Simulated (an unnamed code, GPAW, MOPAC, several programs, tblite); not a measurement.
What each method gives for SbBi (buckled honeycomb monolayer)

A free-standing buckled honeycomb monolayer of SbBi, relaxed with r2SCAN in the unnamed code, was computed with several methods. The sheet's in-plane cell has a = 4.214 Å, b = 4.214 Å (γ = 120.0°), and its outermost atoms lie 1.66 Å apart along the normal. Around Sb lie 3 Bi at 2.94 Å; around Bi lie 3 Sb at 2.94 Å. (Calculated; spin-unpolarised; the phase may be known or hypothetical.)

```cif
data_structure
_symmetry_space_group_name_H-M 'P 1'
_symmetry_Int_Tables_number 1
_cell_length_a 4.2140
_cell_length_b 4.2140
_cell_length_c 26.9512
_cell_angle_alpha 90.000
_cell_angle_beta 90.000
_cell_angle_gamma 120.000
_cell_volume 414.47
loop_
_atom_site_label
_atom_site_type_symbol
_atom_site_fract_x
_atom_site_fract_y
_atom_site_fract_z
_atom_site_occupancy
Sb1 Sb 0.33333 0.66667 0.31385 1
Bi1 Bi 0.66667 0.33333 0.37538 1
```
Periodic in the plane only; c spans the vacuum.

Gaps and times are for a single point on this cell. Times are rough, from shared hosts (Arm Neoverse V1), and each method has its own mesh and cell size. PM6 (MOPAC) and PM7 (MOPAC): levels, charges or heat of formation failed a check of plausibility, so no values are given. PM6 (MOPAC), PM7 (MOPAC), GFN1-xTB (tblite), GFN2-xTB (tblite) treat a cluster of cells at its zone centre, which samples few k points: where these miss a band edge, the gap comes out too large for that reason alone. Gaps from k meshes are read at a limited set of points (mesh, symmetry points, PBE's band edges), so each method's own least gap may be somewhat smaller. xTB and the PM methods were fitted mostly to molecules, and can miss a solid's gap by electronvolts. Minimal bases can be far off for gaps. GLLB-SC's gap includes the derivative discontinuity. d marks a direct gap, i an indirect one (no mark: not told apart), a dash a value that wasn't computed or didn't pass its checks.

```json
{"method": "PM6 (MOPAC)", "kind": "semi-empirical", "gap (eV)": "–", "atoms computed": "18"}
{"method": "GFN1-xTB (tblite)", "kind": "tight binding", "gap (eV)": "1.64", "atoms computed": "18"}
{"method": "GFN2-xTB (tblite)", "kind": "tight binding", "gap (eV)": "2.15", "atoms computed": "18"}
{"method": "PM7 (MOPAC)", "kind": "semi-empirical", "gap (eV)": "–", "atoms computed": "18"}
{"method": "PBE/single zeta (GPAW)", "kind": "small basis", "gap (eV)": "1.16 d", "atoms computed": "2"}
{"method": "light PBE (260 eV and a coarse mesh)", "kind": "light plane-wave", "gap (eV)": "0.98 d", "atoms computed": "2", "processor time": "4.6 s"}
{"method": "PBE", "kind": "semilocal", "gap (eV)": "1.02 d", "atoms computed": "2", "processor time": "22 s"}
{"method": "GLLB-SC (GPAW)", "kind": "model potential", "gap (eV)": "1.72", "atoms computed": "2"}
{"method": "r2SCAN", "kind": "semilocal", "gap (eV)": "1.35 d", "atoms computed": "2", "processor time": "50 s"}
```

Against r2SCAN (1.35 eV) and with closed or daggered gaps left aside, the nearest gap at the points sampled is that of PBE/single zeta (GPAW) (-0.19 eV) and the farthest that of GFN2-xTB (tblite) (+0.80 eV). r2SCAN is only a yardstick of convenience: semilocal gaps usually lie below measured ones, which GLLB-SC and hybrids aim to mend.

Spin-orbit coupling is left out; in compounds of Pb, Bi, Tl or Hg it can lower a gap by up to about 1 eV, split its edges or invert the bands.
